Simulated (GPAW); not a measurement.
# Mg/Cu(110): work function by functional and basis

Aim: the work function of both faces of Mg/Cu(110), and its spread over functionals and bases.

Program: GPAW 26.7.0. Level of theory: GPAW, PAW setups; slab in vacuum, relaxation, in the first sound run; inputs show where later runs differ. Results are calculated unless marked as measured.

## 1. The starting structure

The cell holds 6 atoms: 5 Cu and 1 Mg. Its edges and angles: a = 3.610 Å, b = 2.553 Å, c = 25.332 Å, α = 90.0°, β = 90.0°, γ = 90.0°. Vacuum lies along c.

## 2. Relaxing the atoms

Forces are removed first; all later runs use this geometry. The lowest 3 atoms are held at bulk positions and keep their forces.

run.py reads:

```python
import json
import numpy as np
from ase import Atoms
from ase.constraints import FixAtoms
from ase.optimize import BFGS
from gpaw import GPAW, PW

slab = Atoms(
    ['Cu', 'Cu', 'Cu', 'Cu', 'Cu', 'Mg'],
    positions=[
        [0.00000, 0.00000, 9.00000],
        [1.80500, 1.27633, 10.27633],
        [0.00000, 0.00000, 11.55266],
        [1.80500, 1.27633, 12.82898],
        [0.00000, 0.00000, 14.10531],
        [1.80500, 0.00000, 16.33215]],
    cell=[[3.61, 0.0, 0.0], [0.0, 2.55266, 0.0], [0.0, 0.0, 25.33215]],
    pbc=[True, True, False])

slab.calc = GPAW(mode=PW(400), xc='PBE', kpts={'size': (9, 12, 1), 'gamma': True},
                 occupations={'name': 'fermi-dirac', 'width': 0.1}, nbands='200%',
                 convergence={'density': 1e-05}, maxiter=200,
                 poissonsolver={'dipolelayer': 'xy'},
                 symmetry={'tolerance': 1e-3, 'extra_ids': [1, 1, 1, 0, 0, 0]}, txt='slab.txt')
result = {}
slab.set_constraint(FixAtoms([0, 1, 2]))
path = []
opt = BFGS(slab, maxstep=0.2)
opt.attach(lambda: path.append((slab.get_potential_energy(), slab.positions.tolist(), slab.get_forces().tolist())))
result['relaxed'] = bool(opt.run(fmax=0.03, steps=40))
result['path'] = path
energy = slab.get_potential_energy()
fermi = slab.calc.get_fermi_level()
v = slab.calc.get_electrostatic_potential().mean((0, 1)) - fermi
n = slab.calc.get_pseudo_density().mean((0, 1))
L = slab.cell[2, 2]
z = np.arange(len(v)) * L / len(v)
low, high = slab.positions[:, 2].min(), slab.positions[:, 2].max()
below, above = np.interp([low - 6.8, high + 6.8], z, v)
slopes = [np.interp(x, z, np.gradient(v, z)) for x in (low - 6.8, high + 6.8)]
eps = np.array([[slab.calc.get_eigenvalues(k, s) for k in range(len(slab.calc.get_ibz_k_points()))]
                for s in range(slab.calc.get_number_of_spins())]) - fermi
top, bottom = eps[eps < 0].max(), eps[eps > 0].min()
dipole = slab.get_dipole_moment()[2]
print(f'energy {energy:.4f} eV, Fermi level {fermi:.4f} eV, dipole {dipole:.5f} e A')
print(f'potential 6.8 A off the faces, from the Fermi level: lower {below:.4f} eV, upper {above:.4f} eV')
print(f'slope of the potential there: lower {slopes[0]:.5f}, upper {slopes[1]:.5f} eV/A')
print(f'nearest levels on the mesh: {top:.4f} and {bottom:.4f} eV')
print('magnetic moment', round(slab.get_magnetic_moment(), 3))
result.update(energy=energy, fermi=fermi, dipole=dipole, below=below, above=above, slopes=slopes, edges=[top, bottom],
              z=z.tolist(), v=v.tolist(), n=n.tolist(), positions=slab.positions.tolist(),
              forces=slab.get_forces(apply_constraint=False).tolist(), moments=slab.get_magnetic_moments().tolist())
json.dump(result, open('result.json', 'w'))
```

Started as:

```console
> OMP_NUM_THREADS=1 OPENBLAS_NUM_THREADS=1 python run.py
```

What it wrote:

```text
Step          Energy          fmax
BFGS:    0      -17.295446        0.459424
BFGS:    1      -17.301110        0.451083
BFGS:    2      -17.374027        0.184640
BFGS:    3      -17.375926        0.160048
BFGS:    4      -17.376789        0.157810
BFGS:    5      -17.398250        0.084813
BFGS:    6      -17.401397        0.083604
BFGS:    7      -17.401586        0.065673
BFGS:    8      -17.401890        0.052409
BFGS:    9      -17.402154        0.021083
energy -17.3602 eV, Fermi level -0.2197 eV, dipole 0.02424 e A
potential 6.8 A off the faces, from the Fermi level: lower 4.2943 eV, upper 3.8177 eV
slope of the potential there: lower -0.00011, upper 0.00008 eV/A
nearest levels on the mesh: -0.0078 and 0.0378 eV
magnetic moment 0.0
```

It took 38 min on 1 thread of Arm Neoverse V2, shared host; peak memory 0.37 GiB.

Relaxation path:

```csv
step,energy less that of the first step (eV),largest force (eV/Å)
1,0.0000,0.4594
2,-0.0057,0.4511
3,-0.0795,0.1846
4,-0.0813,0.1600
5,-0.0821,0.1578
6,-0.1034,0.0848
7,-0.1064,0.0836
8,-0.1066,0.0657
9,-0.1069,0.0524
10,-0.1072,0.0211
```

The atoms that moved most (Å):

| atom | dx | dy | dz | length |
| --- | --- | --- | --- | --- |
| Mg6 | 0.000 | 0.000 | -0.360 | 0.360 |
| Cu4 | 0.000 | 0.000 | 0.054 | 0.054 |

Final coordinates:

```xyz
6
Lattice="3.6100 0.0000 0.0000 0.0000 2.5527 0.0000 0.0000 0.0000 25.3321" Properties=species:S:1:pos:R:3
Cu    0.0000    0.0000    9.0000
Cu    1.8050    1.2763   10.2763
Cu    0.0000    0.0000   11.5527
Cu    1.8050    1.2763   12.8831
Cu    0.0000    0.0000   14.1042
Mg    1.8050    0.0000   15.9718
```

Numbers from this step:

```
dipole along the normal                    : 0.02424 e·Å
levels nearest the Fermi level on the mesh : -0.007772, 0.03785 eV from the Fermi level
upper work function                        : 3.818 eV
lower work function                        : 4.294 eV
```

The electrostatic potential energy of an electron (without an applied field's), less the Fermi level, planar mean oscillates, so the rows of the table below give means over windows of 1.32 Å about each position, cut where the curve ends. Its maxima inside the range that stand out by 2 % of the span (Å: eV): 9.6: -5.02, 10.9: -5.30, 12.2: -4.56, 13.5: -5.98, 15.0: -1.01. Its minima: 9.0: -10.4, 10.2: -11.1, 11.5: -11.0, 12.9: -11.2, 14.0: -10.9, 15.9: -9.34.

The electrostatic potential energy of an electron (without an applied field's), less the Fermi level, planar mean by z; means over each step:

z (Å), electrostatic potential energy of an electron (without an applied field's), less the Fermi level, planar mean (eV) and a bar from the least value:
```
     0.66        4.3 ##############################
     1.98        4.3 ##############################
     3.30        4.3 ##############################
     4.62        4.3 ##############################
     5.94        4.3 ##############################
     7.26        3.8 #############################
     8.58       -4.3 #########
     9.90       -8.0 
    11.22       -8.1 
    12.54       -7.8 #
    13.86       -8.2 
    15.18       -3.5 ###########
    16.50       -4.1 ##########
    17.82        3.0 ###########################
    19.14        3.8 #############################
    20.46        3.8 #############################
    21.78        3.8 #############################
    23.10        3.8 #############################
    24.42        3.8 #############################
```

The pseudo valence density, planar mean oscillates, so the rows of the table below give means over windows of 1.27 Å about each position, cut where the curve ends. Its maxima inside the range that stand out by 2 % of the span (Å: e/Å³): 9.1: 1.48, 10.3: 1.52, 11.6: 1.53, 12.9: 1.57, 14.1: 1.53, 16.0: 1.44. Its minima: 9.7: 0.476, 11.0: 0.470, 12.2: 0.425, 13.5: 0.499, 15.2: 0.154.

Pseudo valence density, planar mean against z; means over each step:

| z (Å) | pseudo valence density, planar mean (e/Å³) |
| --- | --- |
| 4.45 | 1.4e-5 |
| 5.71 | 3.3e-4 |
| 6.98 | 0.00813 |
| 8.26 | 0.350 |
| 9.53 | 0.922 |
| 10.79 | 0.931 |
| 12.06 | 0.885 |
| 13.33 | 0.978 |
| 14.61 | 0.656 |
| 15.88 | 0.754 |
| 17.15 | 0.0629 |
| 18.42 | 0.00574 |
| 19.69 | 3.5e-4 |
| 20.96 | 1.9e-5 |

The relaxation lowered the energy of the cell by 0.107 eV (energies extrapolated to zero smearing; the optimiser's log prints free energies). The largest force left on a free atom is 0.021 eV/Å.

## 3. The slab's potential

With the geometry fixed, the planar mean of the potential gives the vacuum level on each side.

This step: GPAW, PAW setups; slab in vacuum (GPAW 26.7.0).

Changes to run.py since step 2:

```diff
@@ -3,4 +3,2 @@
 from ase import Atoms
-from ase.constraints import FixAtoms
-from ase.optimize import BFGS
 from gpaw import GPAW, PW
@@ -13,5 +11,5 @@
         [0.00000, 0.00000, 11.55266],
-        [1.80500, 1.27633, 12.82898],
-        [0.00000, 0.00000, 14.10531],
-        [1.80500, 0.00000, 16.33215]],
+        [1.80500, 1.27633, 12.88308],
+        [-0.00000, 0.00000, 14.10416],
+        [1.80500, -0.00000, 15.97180]],
     cell=[[3.61, 0.0, 0.0], [0.0, 2.55266, 0.0], [0.0, 0.0, 25.33215]],
@@ -23,10 +21,4 @@
                  poissonsolver={'dipolelayer': 'xy'},
-                 symmetry={'tolerance': 1e-3, 'extra_ids': [1, 1, 1, 0, 0, 0]}, txt='slab.txt')
+                 symmetry={'tolerance': 1e-3}, txt='slab.txt')
 result = {}
-slab.set_constraint(FixAtoms([0, 1, 2]))
-path = []
-opt = BFGS(slab, maxstep=0.2)
-opt.attach(lambda: path.append((slab.get_potential_energy(), slab.positions.tolist(), slab.get_forces().tolist())))
-result['relaxed'] = bool(opt.run(fmax=0.03, steps=40))
-result['path'] = path
 energy = slab.get_potential_energy()
```

What it wrote:

```text
energy -17.3602 eV, Fermi level -0.2197 eV, dipole 0.02422 e A
potential 6.8 A off the faces, from the Fermi level: lower 4.2943 eV, upper 3.8178 eV
slope of the potential there: lower -0.00010, upper 0.00008 eV/A
nearest levels on the mesh: -0.0078 and 0.0378 eV
magnetic moment 0.0
```

It took 4.9 min on 1 thread; peak memory 0.37 GiB.

Numbers from this step:

```
dipole along the normal                    : 0.02422 e·Å
levels nearest the Fermi level on the mesh : -0.007766, 0.03785 eV from the Fermi level
```

The electrostatic potential energy of an electron (without an applied field's), less the Fermi level, planar mean oscillates, so the rows of the table below give means over windows of 1.32 Å about each position, cut where the curve ends. Its maxima inside the range that stand out by 2 % of the span (Å: eV): 9.6: -5.02, 10.9: -5.30, 12.2: -4.56, 13.5: -5.98, 15.0: -1.01. Its minima: 9.0: -10.4, 10.2: -11.1, 11.5: -11.0, 12.9: -11.2, 14.0: -10.9, 15.9: -9.34.

The electrostatic potential energy of an electron (without an applied field's), less the Fermi level, planar mean by z; means over each step:

z (Å), electrostatic potential energy of an electron (without an applied field's), less the Fermi level, planar mean (eV) and a bar from the least value:
```
     0.66        4.3 ##############################
     1.98        4.3 ##############################
     3.30        4.3 ##############################
     4.62        4.3 ##############################
     5.94        4.3 ##############################
     7.26        3.8 #############################
     8.58       -4.3 #########
     9.90       -8.0 
    11.22       -8.1 
    12.54       -7.8 #
    13.86       -8.2 
    15.18       -3.5 ###########
    16.50       -4.1 ##########
    17.82        3.0 ###########################
    19.14        3.8 #############################
    20.46        3.8 #############################
    21.78        3.8 #############################
    23.10        3.8 #############################
    24.42        3.8 #############################
```

The pseudo valence density, planar mean oscillates, so the rows of the table below give means over windows of 1.27 Å about each position, cut where the curve ends. Its maxima inside the range that stand out by 2 % of the span (Å: e/Å³): 9.1: 1.48, 10.3: 1.52, 11.6: 1.53, 12.9: 1.57, 14.1: 1.53, 16.0: 1.44. Its minima: 9.7: 0.476, 11.0: 0.470, 12.2: 0.425, 13.5: 0.499, 15.2: 0.154.

Table of pseudo valence density, planar mean by z; means over each step:

(Unchanged from step 2.)

Force by atom:

```
atom  x (eV/Å)  y (eV/Å)  z (eV/Å)   size
 Cu1     0.000     0.000     0.290  0.290
 Cu2     0.000     0.000    -0.333  0.333
 Cu3     0.000     0.000     0.060  0.060
 Cu4     0.000     0.000     0.003  0.003
 Cu5     0.000     0.000    -0.021  0.021
 Mg6     0.000     0.000     0.000  0.000
```

The potential is flat to 1.0e-4 eV/Å where it is read, so the vacuum is wide enough.

## 4. OptPBE vdW: xc = "optPBE-vdW"

The same geometry under optPBE-vdW, to see how far the functional moves the levels against the vacuum (the van der Waals functionals take revPBE setups).

Changes to run.py since step 3:

```diff
@@ -17,3 +17,3 @@
 
-slab.calc = GPAW(mode=PW(400), xc='PBE', kpts={'size': (9, 12, 1), 'gamma': True},
+slab.calc = GPAW(mode=PW(400), xc='optPBE-vdW', kpts={'size': (9, 12, 1), 'gamma': True},
                  occupations={'name': 'fermi-dirac', 'width': 0.1}, nbands='200%',
```

What it wrote:

```text
energy -75.5719 eV, Fermi level -0.2908 eV, dipole 0.02707 e A
potential 6.8 A off the faces, from the Fermi level: lower 4.4630 eV, upper 3.9303 eV
slope of the potential there: lower -0.00013, upper 0.00009 eV/A
nearest levels on the mesh: -0.0394 and 0.0284 eV
magnetic moment 0.0
```

The job ended after 4.9 min (1 thread; peak memory 0.5 GiB).

This step gave:

```
dipole along the normal                    : 0.02707 e·Å
levels nearest the Fermi level on the mesh : -0.03936, 0.02844 eV from the Fermi level
upper work function                        : 3.930 eV
lower work function                        : 4.463 eV
```

The electrostatic potential energy of an electron (without an applied field's), less the Fermi level, planar mean oscillates, so the rows of the table below give means over windows of 1.32 Å about each position, cut where the curve ends. Its maxima inside the range that stand out by 2 % of the span (Å: eV): 9.6: -5.08, 10.9: -5.37, 12.2: -4.64, 13.5: -6.02, 15.0: -1.09. Its minima: 9.0: -10.4, 10.2: -11.1, 11.5: -11.0, 12.9: -11.2, 14.0: -10.9, 15.9: -9.36.

Electrostatic potential energy of an electron (without an applied field's), less the Fermi level, planar mean against z; means over each step:

z (Å), electrostatic potential energy of an electron (without an applied field's), less the Fermi level, planar mean (eV) and a bar from the least value:
```
     0.66        4.4 ##############################
     1.98        4.5 ##############################
     3.30        4.5 ##############################
     4.62        4.5 ##############################
     5.94        4.4 ##############################
     7.26        3.9 #############################
     8.58       -4.3 #########
     9.90       -8.0 
    11.22       -8.1 
    12.54       -7.8 #
    13.86       -8.2 
    15.18       -3.5 ###########
    16.50       -4.1 ##########
    17.82        3.1 ###########################
    19.14        3.9 #############################
    20.46        3.9 #############################
    21.78        3.9 #############################
    23.10        3.9 #############################
    24.42        3.9 #############################
```

The pseudo valence density, planar mean oscillates, so the rows of the table below give means over windows of 1.27 Å about each position, cut where the curve ends. Its maxima inside the range that stand out by 2 % of the span (Å: e/Å³): 9.1: 1.48, 10.3: 1.52, 11.6: 1.53, 12.9: 1.57, 14.1: 1.53, 16.0: 1.44. Its minima: 9.7: 0.474, 11.0: 0.468, 12.2: 0.424, 13.5: 0.497, 15.2: 0.153.

Pseudo valence density, planar mean against z; means over each step:

| z (Å) | pseudo valence density, planar mean (e/Å³) |
| --- | --- |
| 4.45 | 2.2e-5 |
| 5.71 | 4.2e-4 |
| 6.98 | 0.00847 |
| 8.26 | 0.349 |
| 9.53 | 0.922 |
| 10.79 | 0.931 |
| 12.06 | 0.885 |
| 13.33 | 0.978 |
| 14.61 | 0.657 |
| 15.88 | 0.754 |
| 17.15 | 0.0628 |
| 18.42 | 0.00586 |
| 19.69 | 4.3e-4 |
| 20.96 | 2.9e-5 |

Force by atom:

| atom | x (eV/Å) | y (eV/Å) | z (eV/Å) | size |
| --- | --- | --- | --- | --- |
| Cu1 | 0.000 | 0.000 | -0.066 | 0.066 |
| Cu2 | 0.000 | 0.000 | -0.385 | 0.385 |
| Cu3 | 0.000 | 0.000 | 0.063 | 0.063 |
| Cu4 | 0.000 | 0.000 | 0.039 | 0.039 |
| Cu5 | 0.000 | 0.000 | 0.207 | 0.207 |
| Mg6 | 0.000 | 0.000 | 0.138 | 0.138 |

The upper face's work function is 3.930 eV, against 3.818 eV in the first plane-wave PBE run at this geometry.

## 5. Self-consistent run: xc = "vdW-DF2"

The same geometry under vdW-DF2, to see how far the functional moves the levels against the vacuum (the van der Waals functionals take revPBE setups).

Changes to run.py since step 4:

```diff
@@ -17,3 +17,3 @@
 
-slab.calc = GPAW(mode=PW(400), xc='optPBE-vdW', kpts={'size': (9, 12, 1), 'gamma': True},
+slab.calc = GPAW(mode=PW(400), xc='vdW-DF2', kpts={'size': (9, 12, 1), 'gamma': True},
                  occupations={'name': 'fermi-dirac', 'width': 0.1}, nbands='200%',
```

What it wrote:

```text
energy -317.0253 eV, Fermi level -0.3566 eV, dipole 0.03684 e A
potential 6.8 A off the faces, from the Fermi level: lower 4.7019 eV, upper 3.9775 eV
slope of the potential there: lower -0.00014, upper 0.00012 eV/A
nearest levels on the mesh: -0.0002 and 0.0357 eV
magnetic moment 0.0
```

It took 7.8 min on 1 thread; peak memory 0.5 GiB.

Numbers from this step:

| Item | Value |
| --- | --- |
| dipole along the normal | 0.03684 e·Å |
| levels nearest the Fermi level on the mesh | -1.65e-4, 0.03571 eV from the Fermi level |
| upper work function | 3.977 eV |
| lower work function | 4.702 eV |

The electrostatic potential energy of an electron (without an applied field's), less the Fermi level, planar mean oscillates, so the rows of the table below give means over windows of 1.32 Å about each position, cut where the curve ends. Its maxima inside the range that stand out by 2 % of the span (Å: eV): 1.4: 4.70, 9.6: -5.17, 10.9: -5.50, 12.2: -4.78, 13.5: -6.13, 15.0: -1.14. Its minima: 9.0: -10.4, 10.2: -11.2, 11.5: -11.2, 12.9: -11.4, 14.0: -11.0, 15.9: -9.31.

Electrostatic potential energy of an electron (without an applied field's), less the Fermi level, planar mean against z; means over each step:

| z (Å) | electrostatic potential energy of an electron (without an applied field's), less the Fermi level, planar mean (eV) |
| --- | --- |
| 0.66 | 4.65 |
| 1.98 | 4.70 |
| 3.30 | 4.70 |
| 4.62 | 4.70 |
| 5.94 | 4.68 |
| 7.26 | 4.15 |
| 8.58 | -4.22 |
| 9.90 | -8.14 |
| 11.22 | -8.25 |
| 12.54 | -7.99 |
| 13.86 | -8.28 |
| 15.18 | -3.57 |
| 16.50 | -4.04 |
| 17.82 | 3.12 |
| 19.14 | 3.92 |
| 20.46 | 3.97 |
| 21.78 | 3.98 |
| 23.10 | 3.98 |
| 24.42 | 3.99 |

The upper face's work function is 3.977 eV, against 3.818 eV in the first plane-wave PBE run at this geometry.

(Part 1 of 2 ends here.)

[Logs are printed without paths, hosts, clocks, repeated set-up lines and the standing remarks that a program may print on its own settings, such as how far it seeks lower states.]

[Hosts, paths, dates, database ids (printed as entryN), source tags and the programs' standing remarks are cut or masked in the printed files.]
